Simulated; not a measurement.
The calculation used DFT PBE, scalar-relativistic, plane waves, PAW. All cells share a 420 eV cutoff and Γ-centred k meshes spaced about 0.3 Å⁻¹ or finer (0.25 for metals, 2π included). No spin polarisation.

This relaxed BeZn2Se3 cell comes from a structure search over trial cells.

```cif
data_structure
_symmetry_space_group_name_H-M 'Cmc2_1'
_symmetry_Int_Tables_number 36
_cell_length_a 11.7302
_cell_length_b 6.7777
_cell_length_c 6.4195
_cell_angle_alpha 90.000
_cell_angle_beta 90.000
_cell_angle_gamma 90.000
_cell_volume 510.37
loop_
_atom_site_label
_atom_site_type_symbol
_atom_site_symmetry_multiplicity
_atom_site_Wyckoff_symbol
_atom_site_fract_x
_atom_site_fract_y
_atom_site_fract_z
_atom_site_occupancy
Be1 Be 4 a 0.50000 0.34108 0.49973 1
Zn1 Zn 8 b 0.66269 0.83009 0.49652 1
Se1 Se 8 b 0.34467 0.17898 0.61122 1
Se2 Se 4 a 0.50000 0.64346 0.64479 1
```

Task: Does it survive phonon and random-displacement tests?

Result: As far as tested, yes. The phonons at Γ show no imaginary mode. After random moves of the atoms it relaxes back. Other q points weren't tested. The optical modes at Γ run from 62 to 481 cm⁻¹ without the long-range field that lifts LO modes in polar insulators. Be is surrounded by 4 Se at 2.24–2.28 Å; Zn is surrounded by 4 Se at 2.48 Å; Se on a site of symmetry 1 is surrounded by 1 Be at 2.24 Å and 3 Zn at 2.48 Å; Se on a site of symmetry m is surrounded by 2 Be at 2.25–2.28 Å and 2 Zn at 2.48 Å.

Wall times, where recorded: PBE cell relaxation (12 atoms), 2.7 min on one thread; PBE phonon run, 21 min on 3 threads. They ran on AMD EPYC 9R45 (Zen 5). Launch command of the longer: `dft run input.yaml --threads 3 --pin off --max-ram 7680MiB --backend cpu --events-out ev --progress --plain --runs-dir out`. Each time covers all that its run computed. The hosts were shared, and the program was a development build.
